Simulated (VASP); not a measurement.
# Si: restarted molecular dynamics, 2 variants

Si, C2/m (no. 12), 8 atoms in the cell. PBE, molecular dynamics; PAW potentials Si (PBE set).

| Restart from | Temperature at the end (K) | The same without a restart (K) | Potential energy at the end (eV/atom) | The same without a restart (eV/atom) | Electronic steps in the first step after the restart | Time (s) |
|---|---|---|---|---|---|---|
| CONTCAR with velocities, WAVECAR read | 2125.0 | 2125.0 | -4.81820 | -4.81820 | 4 | 184 |
| CONTCAR with velocities, no WAVECAR | 2125.0 | 2125.0 | -4.81820 | -4.81820 | 15 | 181 |

Limits: 120 fs of 8 atoms are too short for converged averages; the cell is only 3.7 Å across, so each atom moves in step with near copies of itself.

## Input of the first row

INCAR.step1:
```
  GGA = PE
  PREC = Normal
  ENCUT = 250
  EDIFF = 1E-6
  NELMIN = 4
  NELM = 60
  ALGO = Fast
  LREAL = Auto
  LASPH = T
  ISMEAR = -1
  SIGMA = 0.069
  ISYM = 0
  LWAVE = T
  LCHARG = F
  IBRION = 0
  NSW = 30
  POTIM = 2.0
  TEBEG = 1600
  ISIF = 2
  RANDOM_SEED = 361513 0 0
  MDALGO = 2
  SMASS = 0
  KPAR = 2
```

INCAR.step2, as INCAR.step1 but for:
```
- LWAVE = T
+ LWAVE = F
```

KPOINTS:
```
k-points
0
Gamma
  3 3 2
```

POSCAR.step1:
```
Si
1.0
    6.9142654484     -1.9229654150      0.0000000000
    6.9142654484      1.9229654150      0.0000000000
   -0.7468658507      0.0000000000      6.2888139324
Si
8
Direct
    0.2728906700      0.2728906700      0.4144223500
    0.7271093300      0.7271093300      0.5855776500
    0.7872573400      0.7872573400      0.9426921900
    0.2127426600      0.2127426600      0.0573078100
    0.4410006500      0.4410006500      0.3466045600
    0.5589993500      0.5589993500      0.6533954400
    0.9444706400      0.9444706400      0.1260364900
    0.0555293600      0.0555293600      0.8739635100
```

Commands (each step's output is kept before the next begins):
```
cat potpaw_PBE.64/Si/POTCAR > POTCAR
cp INCAR.step1 INCAR
cp POSCAR.step1 POSCAR
mpirun -np 2 vasp_std > vasp.out
cp CONTCAR POSCAR
cp INCAR.step2 INCAR
mpirun -np 2 vasp_std > vasp.out
```

Changes of the last row against the first:
```
(step 1)
- LWAVE = True
+ LWAVE = False
```

VASP 6.6.1 took 184 s on 2 cores (Intel Xeon Platinum 8259CL @ 2.50GHz (Skylake/Cascade Lake)), a shared host.
